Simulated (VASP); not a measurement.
# Ni: screened Coulomb integrals in the open shell of a free atom (constrained RPA), by potentials

Ni, atom in box, 1 atom in the cell.

| Potentials | Screened Coulomb integral, mean over all pairs of the shell (eV) | Time (s) |
|---|---|---|
| Ni_GW | 12.28 | 400 |
| Ni_sv_GW | 12.24 | 389 |

Limits: the atom sits in a small periodic box, whose images bear on all the integrals, and no larger one was tried.

## Input of the first row

INCAR.step1:
```
ALGO = Normal ; EDIFF = 1E-7
ENCUT = 420 ; GGA = PE
ISMEAR = -1 ; LASPH = True
LCHARG = False ; LWAVE = True
NELM = 150 ; PREC = Accurate
SIGMA = 0.1
```

INCAR.step2, as INCAR.step1 but for:
```
- ALGO = Normal
- NELM = 150
+ ALGO = Exact
+ LOPTICS = True
+ NBANDS = 155
+ NELM = 1
```

INCAR.step3:
```
ALGO = CRPA ; ENCUT = 420
ENCUTGW = 100 ; GGA = PE
ISMEAR = -1 ; LASPH = True
LCHARG = False ; LOCALIZED_BASIS = BLOCH
LWAVE = False ; NBANDS = 156
NCRPA_BANDS = 1 2 3 4 5 ; NTARGET_STATES = 1 2 3 4 5
PREC = Accurate ; PRECFOCK = Fast
SIGMA = 0.1
```

INCAR.step4, as INCAR.step3 but for:
```
- NCRPA_BANDS = 1 2 3 4 5
```

KPOINTS:
```
k-points
0
Gamma
  1 1 1
```

POSCAR:
```
Ni
1.0
    7.5000000000      0.0000000000      0.0000000000
    0.0000000000      7.5000000000      0.0000000000
    0.0000000000      0.0000000000      7.5000000000
Ni
1
Direct
    0.5000000000      0.5000000000      0.5000000000
```

Commands (each step's output is kept before the next begins):
```
cat potpaw_PBE.64/Ni_GW/POTCAR > POTCAR
cp INCAR.step1 INCAR
mpirun -np 4 vasp_std > vasp.out
cp INCAR.step2 INCAR
mpirun -np 4 vasp_std > vasp.out
cp INCAR.step3 INCAR
mpirun -np 4 vasp_std > vasp.out
rm WFULL*.tmp
cp INCAR.step4 INCAR
mpirun -np 4 vasp_std > vasp.out
```

Changes of the last row against the first:
```
(step 2)
- NBANDS = 155
+ NBANDS = 159
(step 3)
- NBANDS = 156
- NCRPA_BANDS = 1 2 3 4 5
- NTARGET_STATES = 1 2 3 4 5
+ NBANDS = 160
+ NCRPA_BANDS = 5 6 7 8 9
+ NTARGET_STATES = 5 6 7 8 9
(step 4)
- NBANDS = 156
- NTARGET_STATES = 1 2 3 4 5
+ NBANDS = 160
+ NTARGET_STATES = 5 6 7 8 9
- cat potpaw_PBE.64/Ni_GW/POTCAR > POTCAR
+ cat potpaw_PBE.64/Ni_sv_GW/POTCAR > POTCAR
```

VASP 6.6.1 took 400 s on 4 cores (Intel Xeon Platinum 8488C (Sapphire Rapids)), a shared host.
